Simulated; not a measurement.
The calculation used an electronic-structure code, DFT PBE, scalar-relativistic, plane waves, PAW. Settings: cutoff 420 eV, Γ-centred meshes spaced at most about 0.3 Å⁻¹, and about 0.25 Å⁻¹ or finer for metals (2π included), Gaussian smearing. No spin polarisation.

These are static total energies at zero pressure.

Two forms of GaSn₄S₃ were relaxed alike.

A.

```
Ga Sn S
1.0
     4.10976    0.00000    0.00000
     0.00000    4.10976    0.00000
     0.00000    0.00000   24.27914
Ga Sn S
2 8 6
Direct
  0.00000 0.50000 0.05841
  0.50000 0.00000 0.94159
  0.00000 0.50000 0.44183
  0.00000 0.50000 0.18433
  0.00000 0.50000 0.93964
  0.00000 0.50000 0.69711
  0.50000 0.00000 0.81567
  0.50000 0.00000 0.55817
  0.50000 0.00000 0.30289
  0.50000 0.00000 0.06035
  0.00000 0.50000 0.29388
  0.00000 0.50000 0.80702
  0.00000 0.50000 0.55046
  0.50000 0.00000 0.70612
  0.50000 0.00000 0.19298
  0.50000 0.00000 0.44954
```

B.

```
Ga Sn S
1.0
     5.79195    0.00000    0.00000
     0.00000    5.79195    0.00000
     0.00000    0.00000    5.79195
Ga Sn S
1 4 3
Cartesian
  0.0000 0.0000 0.0000
  2.8960 0.0000 0.0000
  2.8960 2.8960 2.8960
  0.0000 2.8960 0.0000
  0.0000 0.0000 2.8960
  2.8960 0.0000 2.8960
  2.8960 2.8960 0.0000
  0.0000 2.8960 2.8960
```

Question: Which would you expect to be lower, and how large is the difference?

Answer: B is lower, by 13 meV/atom. A has space group P4/nmm (No. 129), 25.6 Å³/atom and no gap on its mesh; B has space group Pm-3m (No. 221), 24.3 Å³/atom and no gap. Counting S atoms around Ga and Sn (those within 1.25 times the shortest such distance or 1.15 times the sum of covalent radii; the shortest distance is added where it is long for a bond; a slash parts the counts of unlike sites), A has Ga 4 from 4.4 Å, Sn 1 from 3.2 Å/1+4 and B has Ga 12 from 4.1 Å, Sn 4 from 2.9 Å/6 from 2.9 Å. In A, around Ga lie 6 Sn at 2.88–3.06 Å; Sn on its first site is surrounded by 1 S at 2.64 Å and 4 S at 2.91 Å; S on its first site is surrounded by 1 Sn at 2.66 Å and 4 Sn at 2.91 Å; 5 more sites not described. In B, around Ga lie 6 Sn at 2.90 Å; Sn on a site of symmetry 4/mmm is surrounded by 2 Ga at 2.90 Å and 4 S at 2.90 Å; S has 6 Sn at 2.90 Å; 1 more site not described. Both come from invented guesses.

The k mesh leaves some 4 meV/atom of noise in the energy of each metallic cell. No dispersion correction is applied, so the spacing and binding between layers, chains or molecules are poorly described (P4/nmm), and this can change margins and order among such cells. In Pm-3m an odd number of electrons in the primitive cell allows no gap without spin; a larger cell or a magnetic state could open one. Cells relaxed within their symmetry can be saddle points.
